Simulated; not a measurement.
input.yaml

```yaml
crystal:
  lattice:
    - [3.2445832025, 0.0, 0.0]
    - [-1.6222916012, 2.8098914781, 0.0]
    - [0.0, 0.0, 5.1573640588]
  atoms:
    - { symbol: Zr, position: [0.3333333333, 0.6666666667, 0.25] }
    - { symbol: Zr, position: [0.6666666667, 0.3333333333, 0.75] }
hamiltonian:
  xc: r2scan
  pseudopotentials:
    kind: paw
    paw:
      Zr: "pseudopotentials/Zr.paw"
basis:
  ecutwfc: 500
  fft_grid_basis: typed
kpoints:
  mp_grid: { grid: [18, 18, 10], shift: [0, 0, 0] }
magnetization:
  spin_polarized: false
scf:
  occupations: { method: fermi_dirac, width: 0.1 }
output:
  stress: true
```

and its output:

```
Engine: dft, x86_64-unknown-linux-gnu
Pseudopotentials: kind: paw
Pseudopotential: Zr, paw, valence charge 12, recommended cutoff 500 eV (meta_gga) 
Functional definition: r2SCAN
  parameter k0 = 0.174
  parameter k1 = 0.065
  parameter a1 = 4.9479
  exchange = r2scan_x(k0 = k0, k1 = k1, a1 = a1)
  correlation = r2scan_c
Crystal: 2 atoms, lattice volume = 47.019 Å³
Basis set: ecut = 500 eV, 1177 PW (Γ), exchange–correlation on 96×96×160 points (64 copies of the dense FFT grid, shifted against one another)
Bands: 16, of which v1, the nominal top of the filled ones, is band 12 counted from 1 (11 counted from 0)
Symmetry: 24 space group operations
Space group: P63/mmc (ITA 194), of the structure as read, at distance tolerance 3.6e-5 Å
k-points: 222 of 3240
Non-local potential: Zr, projectors of the file, l = 0: 3, l = 1: 2, l = 2: 2, l = 3: 2
PAW form: soft (Blöchl's): semilocal exchange-correlation on the pseudo side does not see the compensation charge
PAW frozen core: Zr, regenerated for the run's functional (the file was generated under x = pbe(κ = 0.804, μ = 0.2195149727645171), c = pbe(β = 0.06672455060314922))
PAW one-centre angular grid: Zr, 590 points (default); XC on 160 Gauss nodes
Initial density: superposition of atomic densities (neutral atoms: chi_scale 0, normalization atom), corrected by the library's trained network
Initial wavefunctions: pseudopotential atomic-orbital guess
Functional: x = r2scan, c = r2scan; τ floored in thin density (d = 2e-4 eV/Å³)
SCF iter   1: F=—  HF=-8390.014824 eV  |F-HF|=—  |Δ(HF+E_count)|=         —  Δρ=7.08e-3  dr2=1.79e-2  dr2_τ=9.77e-3  ethr=1.77e-3  ⟨swp⟩=4.9  Hψ=15178  notcnv=0
SCF iter   2: F=—  HF=-8390.072567 eV  |F-HF|=—  |Δ(HF+E_count)|=   5.77e-2  Δρ=4.74e-3  dr2=7.86e-3  dr2_τ=4.17e-4  ethr=7.47e-5  ⟨swp⟩=2.0  Hψ=8869  notcnv=0
SCF iter   3: F=—  HF=-8390.073730 eV  |F-HF|=—  |Δ(HF+E_count)|=   1.16e-3  Δρ=5.80e-4  dr2=1.09e-4  dr2_τ=4.15e-5  ethr=3.27e-5  ⟨swp⟩=2.1  Hψ=5718  notcnv=0
SCF iter   4: F=—  HF=-8390.073856 eV  |F-HF|=—  |Δ(HF+E_count)|=   1.26e-4  Δρ=2.06e-4  dr2=1.68e-5  dr2_τ=5.63e-7  ethr=4.54e-7  ⟨swp⟩=2.7  Hψ=6416  notcnv=0
SCF iter   5: F=—  HF=-8390.073860 eV  |F-HF|=—  |Δ(HF+E_count)|=   4.42e-6  Δρ=4.47e-5  dr2=7.58e-7  dr2_τ=3.13e-8  ethr=7.00e-8  ⟨swp⟩=2.6  Hψ=5209  notcnv=0
SCF iter   6: F=-8390.073861 eV  HF=-8390.073861 eV  |F-HF|=4.44e-8  |Δ(HF+E_count)|=   8.83e-7  Δρ=1.34e-5  dr2=7.51e-8  dr2_τ=1.82e-9  ethr=4.17e-10  ⟨swp⟩=4.1  Hψ=12714  notcnv=0
SCF 1 converged in 6 iterations: F = -8390.073861 eV  dr2 = 7.51e-8
SCF converged after 6 iterations
Free energy (F): -8390.073861 eV
Harris-Foulkes:  -8390.073861 eV  (|F-HF|=4.44e-8)
Internal energy: -8390.014594 eV  (E = F + TS)
E sigma→0 (E₀):  -8390.044228 eV
Entropy (-TS):   -0.059267 eV (-29.634 meV/atom)
Fermi energy:    13.875635 eV
--- Per-component energies (eV) ---
  E_band       = -216.644975
  E_kinetic    = 663.056982
  E_local      = -1258.378641  (includes V_loc(G=0)·N_el)
  E_nonlocal   = 159.917073
  E_hartree    = 388.221035
  E_xc         = -310.175764
  E_vxc        = -420.392202  (∫ρ·V_xc dr)
  E_paw        = -5942.036727  (= ΣΔE_a)
  E_vpaw       = -162.086027  (= ΣTr[D̂ρ^β])
  E_aug_tail   = 0.000018  (compensation charges beyond the density's cutoff)
  E_vtau       = 24.795653  (kinetic-family band-sum trace: ∫τ·v_τ [+ j·A + Jᵃ·Aᵃ] dr)
  E_ewald      = -2090.289087
  E_core_change = -0.329483  (= ΣΔE_core)
  E_smearing   = -0.059267  (= −TS)
  E_closure    = 0.000000  (closes the sum)
  Σ components = -8390.073861   (vs F -8390.073861, Δ=0.00e0)
--- Stress (GPa, compression-positive) ---
        0.002336      -0.000000       0.000000
        0.000000       0.002336       0.000000
        0.000000       0.000000       0.024037
  P = ⅓ Tr σ = 0.0096 GPa (0.096 kbar)
```

Cost: the r2SCAN equation of state behind this (2 atoms in its input) took 21 s of wall time on one thread (processor not recorded). The program was a development build.
